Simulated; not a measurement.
The calculation used DFT PBE, scalar-relativistic, plane waves, PAW. All cells share a 420 eV cutoff and Γ-centred k meshes spaced at most about 0.3 Å⁻¹ (about 0.25 or finer for metals, 2π included). Spin is collinear in cells that carry moments; the others ran without spin or lost their moments.

Temperature and zero-point effects are left out.

Question: Which of these relaxed structures of ZrGa2S2 is the lowest in energy?
A.
(parallel moments up to 0.6 μB)
```xyz
5
Lattice="5.0866 0.0000 0.0000 0.0000 5.0866 0.0000 0.0000 0.0000 5.4148" Properties=species:S:1:pos:R:3 pbc="T T T"
Zr    0.0000    0.0000    0.0000
Ga    2.5433    2.5433    1.3414
Ga    2.5433    2.5433    4.0733
S     2.5433    0.0000    0.0000
S     0.0000    2.5433    0.0000
```

B.
(no moments)
```xyz
5
Lattice="4.6795 0.0000 0.0000 -2.3398 4.0526 0.0000 0.0000 0.0000 5.2804" Properties=species:S:1:pos:R:3 pbc="T T T"
Zr    2.3398    1.3509    0.0000
Ga    0.0000    0.0000    3.8544
Ga    0.0000    0.0000    1.4260
S     2.3398    1.3509    2.6402
S     0.0000    2.7017    0.0000
```

C.
(no moments)
```xyz
5
Lattice="4.5546 0.0000 0.0000 0.0000 4.5546 0.0000 0.0000 0.0000 5.4291" Properties=species:S:1:pos:R:3 pbc="T T T"
Zr    2.2773    2.2773    2.9845
Ga    2.2773    0.0000    4.9835
Ga    0.0000    2.2773    4.9835
S     2.2773    0.0000    1.9056
S     0.0000    2.2773    1.9056
```

Answer: C. The next of these, B, lies 70 meV/atom higher. Forms: C P4mm; B P-6m2; A P4/mmm. Counting S atoms around Ga and Zr (those within 1.25 times the shortest such distance or 1.15 times the sum of covalent radii; the shortest distance is added where it is long for a bond): C has Zr 4, Ga 1; B has Zr 5, Ga 6 from 3.0 Å; A has Zr 4, Ga 4 from 2.9 Å. All come from invented guesses.

Another magnetic order may lie lower. Cells relaxed within their symmetry can be saddle points. Some structure types and database cells were kept out of the candidates from the start, so a known form may be missing.
